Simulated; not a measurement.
InGaP2, ordered on the zincblende lattice (P-4m2) with 8 atoms a cell at its r2SCAN geometry, run at 2 levels of theory. These are computed values for a spin-unpolarised cell that may be hypothetical; none is a measurement.

The r2SCAN input:
```yaml
crystal:
  lattice:
    - [4.0052453623, 0.0, 0.0]
    - [0.0, 4.0052453623, 0.0]
    - [0.0, 0.0, 11.4248222303]
  atoms:
    - { symbol: Ga, position: [0.5, 0.0, 0.8846562317] }
    - { symbol: P, position: [0.5, 0.5, 0.0] }
    - { symbol: Ga, position: [0.0, 0.5, 0.1153437683] }
    - { symbol: P, position: [0.0, 0.0, 0.2295286117] }
    - { symbol: In, position: [0.5, 0.0, 0.365329283] }
    - { symbol: P, position: [0.5, 0.5, 0.5] }
    - { symbol: In, position: [0.0, 0.5, 0.634670717] }
    - { symbol: P, position: [0.0, 0.0, 0.7704713883] }
kpoints:
  mp_grid: { grid: [6, 6, 2] }
  band_path:
    path:
      - [0.0, 0.0, 0.0]
      - [0.0, 0.5, 0.0]
      - [0.5, 0.5, 0.0]
      - [0.0, 0.0, 0.5]
      - [0.0, 0.5, 0.5]
      - [0.5, 0.5, 0.5]
    npoints: 1
hamiltonian:
  xc: r2scan
scf:
  occupations: { method: fixed }
  n_extra_bands: 6
output:
  forces: true
  stress: true
  eigenvalues: true
  write_density: true
  write_potential: true
  elf: true
  volumetric_format: npy
```

Main results, then, where recorded, the levels near the gap in eV from the Fermi energy (columns number the bands from 0), one row a point of the path (Γ, X, M, Z, R, A):
```
Crystal: 8 atoms, lattice volume = 183.277 Å³
Symmetry: 8 space group operations
Space group: P-4m2 (ITA 115)
```
```
Basis set: ecut = 500 eV, 4705 PW (Γ)
Bands: 42, of which v1, the nominal top of the filled ones, is band 36 counted from 1 (35 counted from 0)
k-points: 20 of 72
Free energy (F): -21844.206813 eV
Fermi energy:    6.814405 eV
--- Forces (eV/Å), atoms counted from 1 ---
  atom   1  Ga      0.00000      0.00000    -0.00033
  atom   2  P       0.00000      0.00000      0.00000
  atom   3  Ga      0.00000      0.00000      0.00033
  atom   4  P       0.00000      0.00000    -0.00016
  atom   5  In      0.00000      0.00000    -0.00064
  atom   6  P       0.00000      0.00000      0.00000
  atom   7  In      0.00000      0.00000      0.00064
  atom   8  P       0.00000      0.00000      0.00016
--- Stress (GPa, compression-positive) ---
       -0.010521       0.000000       0.000000
        0.000000      -0.010521       0.000000
        0.000000       0.000000      -0.010955
  P = ⅓ Tr σ = -0.0107 GPa (-0.107 kbar)
```
```tsv
band_31	band_32	band_33	band_34	band_35	band_36	band_37	band_38
-1.465	-1.465	-0.142	0.000	0.000	1.434	1.788	1.850
-1.541	-1.148	-1.133	-0.804	-0.756	1.689	1.729	3.303
-3.274	-2.615	-2.610	-2.603	-2.603	1.903	1.907	2.251
-1.597	-0.786	-0.786	-0.412	-0.412	1.753	1.771	2.662
-2.042	-1.560	-1.540	-0.806	-0.758	2.390	2.397	2.956
-3.060	-2.885	-2.881	-2.868	-2.868	2.798	2.899	2.942
```

The r2SCAN gap is direct at Γ: 1.43 eV.

Task: Another run on the same cell gave
```
Basis set: ecut = 420 eV, 3591 PW (Γ)
Bands: 42, of which v1, the nominal top of the filled ones, is band 36 counted from 1 (35 counted from 0)
k-points: 12 of 32
hybrid outer 1: dexx = +3.215e-2 eV, tail = 7.96e-5 eV
hybrid outer 2: dexx = +2.737e-6 eV, tail = 4.70e-8 eV, Δε = 3.37e-3 eV, ΔF = 3.93e-3 eV/Å
Free energy (F): -21797.899867 eV
Fermi energy:    6.571215 eV
--- Forces (eV/Å), atoms counted from 1 ---
  atom   1  Ga      0.00000      0.00000    -0.00073
  atom   2  P       0.00000      0.00000      0.00000
  atom   3  Ga      0.00000      0.00000      0.00073
  atom   4  P       0.00000      0.00000      0.06102
  atom   5  In      0.00000      0.00000      0.00146
  atom   6  P       0.00000      0.00000      0.00000
  atom   7  In      0.00000      0.00000    -0.00146
  atom   8  P       0.00000      0.00000    -0.06102
--- Stress (GPa, compression-positive) ---
        0.422164       0.000000       0.000000
        0.000000       0.422164       0.000000
        0.000000       0.000000      -0.221798
  P = ⅓ Tr σ = 0.2075 GPa (2.075 kbar)
```
```tsv
band_31	band_32	band_33	band_34	band_35	band_36	band_37	band_38
-1.535	-1.535	-0.126	0.000	0.000	1.838	2.194	2.342
-1.593	-1.182	-1.166	-0.850	-0.795	2.134	2.176	3.827
-3.415	-2.728	-2.724	-2.720	-2.720	2.275	2.280	2.716
-1.640	-0.809	-0.809	-0.427	-0.427	2.187	2.242	3.085
-2.107	-1.618	-1.592	-0.852	-0.797	2.889	2.889	3.408
-3.193	-3.004	-3.004	-3.002	-3.002	3.211	3.303	3.355
```
Which level of theory gave it?

Result: It is HSE06, judged by the exchange loop and the size of the gap (a near hybrid could fit too), on 4×4×2; the blocks that differ from the first input, but for the band path:
```yaml
kpoints:
  mp_grid: { grid: [4, 4, 2] }
hamiltonian:
  xc: hse06
```
HSE06 gives a direct gap of 1.84 eV at Γ. The mean stress, +0.2 GPa, is small, and the program warns that its thresholds are loose for a hybrid's stress.

Small level splittings and stresses of the hybrids carry the error of their coarser meshes.

Totals of different functionals can't be compared.

The runs are scalar-relativistic, without spin-orbit coupling.

Run times: 5 timed runs behind this (inputs of 8 atoms) needed 10 to 92 s of wall time each (median 30 s), on 4 threads of Arm Neoverse V2. Of these: r2SCAN single point, 10 s; r2SCAN relaxation, 30 s; HSE06 single point, 92 s. Launch command: `dft run input.yaml --threads 4 --pin off --max-ram 6451MiB --backend cpu --events-out ev --progress --plain --runs-dir out`. The times give a sense of scale, and aren't a controlled comparison. The hosts were shared, so the times are rough. The program was a development build.
